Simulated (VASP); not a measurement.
Runs of VASP 6.6.1 on Fe3Cl. It takes space group Fm-3m (No. 225, cubic). The conventional cell has a = 6.854 Å, b = 6.854 Å, c = 6.854 Å, α = 90.00°, β = 90.00°, γ = 90.00°. Around Fe (site symmetry -43m) lie 4 Cl at 2.97 Å and 4 Fe at 2.97 Å. Around Fe (site symmetry m-3m) lie 8 Fe at 2.97 Å. Around Cl (site symmetry m-3m) lie 8 Fe at 2.97 Å. The cell was built by a generator and needn't be a form met in nature.

```tsv
task	level	potentials or basis	spin	U	cell	cutoff (eV)	smearing	LDAUTYPE	hund's J	gap on the mesh (eV)	pressure (GPa)	moment (μB)	relaxed volume (Å³/atom)
band structure	SCAN+D3+U	VASP PAW PBE potentials, release 64 (Fe, Cl)	collinear, antiferromagnetic start	Fe d U = 5 eV	as given	520	gaussian 0.1 eV	-	-	-	-7.7	3.23	-
single point	r2SCAN+D3(BJ)+U	VASP PAW PBE potentials, release 54 (Fe, Cl)	collinear, antiferromagnetic start	Fe d U = 4.5 eV, J = 0.9 eV	as given	520	fermi-dirac 0.1 eV	1	0.9	none	(a)	3.45	-
relaxation of cell and atoms	PBE	VASP PAW PBE potentials, release 64 (Fe, Cl)	collinear, ferromagnetic start	-	relaxed	600	gaussian 0.05 eV	-	-	none	-0.1	8.13	13.35
single point	PBE	VASP PAW PBE potentials, release 64 (Fe, Cl)	collinear, ferromagnetic start	-	as given	520	fermi-dirac 0.05 eV	-	-	none	-15.9	8.88	-
relaxation of cell and atoms	RPBE	VASP PAW PBE potentials, release 64 (Fe, Cl)	collinear, ferromagnetic start	-	relaxed	600	gaussian 0.05 eV	-	-	none	0.1	8.16	(b)
```

Alike in all rows: k mesh 7 × 7 × 7.

Q: Fill in the values left out.

A: (a) -10.6; (b) 13.91.

Caveats: the PAW data sets were made with another functional, which shifts forces and pressure a little (some runs); semilocal functionals often make such compounds metallic where correlation or magnetic order opens a gap, which also shifts bond lengths (some runs); pairwise dispersion overbinds metals, which lowers pressure and volume (some runs); the volume moved by over 15 % at a fixed basis, so the end points are rough (some runs); so large a pressure means that the cell lies far from this level's equilibrium, or that cutoff or potentials fall short (some runs).

A gap of «none» marks a metal or a gap under the smearing width.

Wall times with 4 atoms in the input: PBE single point, 54 s; r2SCAN+D3(BJ)+U single point, 2.9 min; RPBE cell relaxation, 3.5 min; PBE cell relaxation, 4.3 min; SCAN+D3+U band structure, 10 min. They ran on one MPI rank of Intel Xeon 6975P-C (Granite Rapids). Launch command of the longest: `mpirun -np 1 vasp_std > vasp.out`. The times give a sense of scale, and aren't a controlled comparison. The hosts were shared, so the times are rough.
